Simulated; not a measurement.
The elements of this relaxed trial crystal are hidden behind letters.

```
lattice vectors (Å)
   3.0005    0.0000    0.0000
  -1.5002    2.5985    0.0000
   0.0000    0.0000    6.5607
fractional positions
X 0.0000 0.0000 0.0000
Z 0.6667 0.3333 0.6767
Z 0.3333 0.6667 0.3233
```

The calculation used an electronic-structure code, DFT PBE, scalar-relativistic, plane waves, PAW. Cutoff 420 eV, Γ-centred 18×18×8 mesh (3-atom cell), Gaussian smearing of 0.10 eV, no spin polarisation.

* Space group: P-3m1 (No. 164)
* Conventional cell: a = 3.000 Å, c = 6.561 Å
* Volume per atom: 17.05 Å³
* Density: 6.27 g/cm³
* Energy over the elements: −0.12 eV/atom
* Gap on the 18×18×8 mesh of the 3-atom cell: 0 eV (a metal)

Energies are uncorrected and count from the elements' standard states at the same level.

Question: X is a d-block element of period 4 and Z is a p-block element of period 4. Which elements are they?

Answer: X = Ti, Z = Ge, so the formula is TiGe2. Density times volume gives a mean mass of 6.27 × 17.05/1.6605 = 64.4 u per atom, and this set has 64.4 u. Among the elements that the hints allow, noble gases aside, only these give it. Ti has 6 Ge at 2.74 Å and 6 Ti at 3.00 Å; Ge is surrounded by 3 Ti at 2.74 Å and 9 Ge at 2.89–3.00 Å.

A structure relaxed within its symmetry needn't be a true minimum. Another cell of TiGe2 relaxed alike, in P4/mmm, lies 198 meV/atom lower, so this cell isn't the stable form at this level.

Wall time of the runs with 3 atoms in the input, where recorded: PBE single point (2 runs), 2.2 to 7.4 s each; PBE cell relaxation (3 runs), 30 s to 1.8 min each. They ran on one thread of Arm Neoverse V1. The times give a sense of scale, and aren't a controlled comparison. The hosts were shared, so the times are rough. The program was a development build.
